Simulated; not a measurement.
**NaI, relaxation**

Launch command:

```bash
dft run input.yaml --threads 2 --pin off --max-ram 3584MiB --backend cpu --events-out ev --progress --plain --runs-dir out
```

The input file (plane waves):

```yaml
crystal:
  lattice:
    - [4.4492529, 0.00391989, 0.00042372]
    - [0.00668201, 7.58866901, 7.659e-05]
    - [-0.00159939, -2.60126277, 7.25161847]
  atoms:
    - { symbol: Na, position: [0.037208, 0.765599, 0.250235] }
    - { symbol: Na, position: [0.526676, 0.78097, 0.754327] }
    - { symbol: Na, position: [0.013676, 0.235377, 0.748413] }
    - { symbol: Na, position: [0.525567, 0.24572, 0.255518] }
    - { symbol: I, position: [0.535847, 0.492295, 0.989053] }
    - { symbol: I, position: [0.028468, 0.493765, 0.490132] }
    - { symbol: I, position: [0.01705, 0.999908, 0.02123] }
    - { symbol: I, position: [0.535336, 0.011806, 0.513421] }
kpoints:
  mp_grid: { grid: [4, 3, 3], shift: [0.0, 0.5, 0.5] }
magnetization:
  spin_polarized: false
scf:
  occupations: { method: fermi_dirac }
  lower_state_search: "off"
hamiltonian:
  pseudopotentials: { kind: paw }
  xc: r2scan
basis:
  ecutwfc: 500
  fft_grid_basis: typed
relax:
  max_steps: 80
  cell: { p_target: 0.0 }
  f_tol: 0.03
output:
  forces: true
  stress: true
  eigenvalues: true
  populations: true
  elf: true
  write_potential: true
  volumetric_format: npy
  dos:
    e_range: [-12, 8]
    de: 0.05
    projected: { site_lists: { I: [I], Na: [Na] } }
  write_density: true
  bader: false
checkpoint:
  read: saved_state
```

Origin of the cell: a known structure type with other elements, at an estimated volume, so it need not be a known compound.

The smearing width isn't typed, so it takes its default of 0.1 eV.

The saved state is a converged single point of the same cell.

Steps («new basis» is an SCF on plane waves selected anew at the same cell):

| step | ΔF (meV/atom) | max force component (eV/Å) | P (GPa) | volume (Å³) | SCF iterations | step was |
| --- | --- | --- | --- | --- | --- | --- |
| 1 | 0.0 | 0.511 | 2.40 | 244.84 | 5 | accepted |
| 2 | -39.2 | 0.113 | 0.45 | 263.60 | 7 | accepted |
| 3 | -41.9 | 0.008 | -0.12 | 271.62 | 6 | accepted |
| 4 | -42.1 | 0.001 | -0.01 | 269.76 | 6 | accepted |
| 5 | -42.6 | 0.001 | 0.00 | 269.76 | 7 | new basis |

Step 1, with forces in eV/Å:

```xyz
8
Lattice="4.449 0.004 0.000 0.007 7.589 0.000 -0.002 -2.601 7.252" Properties=species:S:1:pos:R:3:forces:R:3 pbc="T T T" step=1
Na    0.170    5.159    1.815   -0.001   -0.500    0.094
Na    2.347    3.966    5.470   -0.039   -0.511   -0.008
Na    0.061   -0.161    5.427    0.229    0.292    0.205
Na    2.340    1.202    1.853   -0.028    0.250   -0.003
I     2.386    1.165    7.173   -0.111    0.143    0.162
I     0.129    2.472    3.554    0.001    0.239    0.235
I     0.083    7.533    0.154    0.108    0.233   -0.372
I     2.381   -1.244    3.723   -0.157   -0.145   -0.312
```

Step 2, with forces in eV/Å:

```xyz
8
Lattice="4.541 0.003 0.000 0.004 7.822 0.030 -0.002 -2.653 7.410" Properties=species:S:1:pos:R:3:forces:R:3 pbc="T T T" step=2
Na    0.141    5.232    1.847   -0.013   -0.041    0.055
Na    2.407    3.941    5.600   -0.006   -0.088    0.024
Na    0.074   -0.011    5.582    0.067   -0.019   -0.009
Na    2.406    1.329    1.925   -0.002   -0.044   -0.042
I     2.396    1.256    7.418   -0.022    0.021    0.006
I     0.146    2.635    3.706   -0.019   -0.046    0.071
I     0.123    7.793    0.085    0.018    0.113   -0.026
I     2.397   -1.352    3.762   -0.022    0.105   -0.080
```

Step 3, with forces in eV/Å:

```xyz
8
Lattice="4.585 -0.001 0.000 -0.002 7.933 0.041 0.001 -2.680 7.453" Properties=species:S:1:pos:R:3:forces:R:3 pbc="T T T" step=3
Na    0.125    5.297    1.908   -0.001   -0.004    0.005
Na    2.421    3.964    5.645   -0.001   -0.008    0.000
Na    0.120   -0.011    5.618    0.006    0.000    0.001
Na    2.421    1.333    1.901   -0.001   -0.001   -0.004
I     2.417    1.300    7.489    0.000    0.005    0.005
I     0.129    2.646    3.769   -0.002    0.002    0.002
I     0.125    7.950    0.068    0.000    0.003   -0.005
I     2.418   -1.326    3.747    0.000    0.001   -0.003
```

Step 5, with forces in eV/Å:

```xyz
8
Lattice="4.574 0.000 0.000 0.000 7.910 0.039 0.000 -2.674 7.443" Properties=species:S:1:pos:R:3:forces:R:3 pbc="T T T" step=5
Na    0.125    5.281    1.910    0.000    0.000    0.001
Na    2.413    3.945    5.633    0.000   -0.001    0.000
Na    0.125   -0.011    5.612    0.000    0.000    0.000
Na    2.413    1.327    1.892    0.000   -0.001   -0.001
I     2.412    1.298    7.483    0.000    0.000    0.000
I     0.126    2.636    3.762    0.000    0.000    0.000
I     0.126    7.928    0.060    0.000    0.000    0.000
I     2.412   -1.320    3.742    0.000    0.000    0.000
```

```yaml
Free_energy_lowered_by: 42.6 meV/atom
Volume_change: 10.18 %
Final_pressure: 0.00 GPa
Relaxation_steps_listed: 5
Gap_on_the_mesh: 4.81 eV
```

Caveats: no spin-orbit coupling, though heavy elements are present.

The run took 3.9 min on 2 threads of Arm Neoverse V1, with other jobs on the host, peak memory 1.1 GiB, from a saved density.
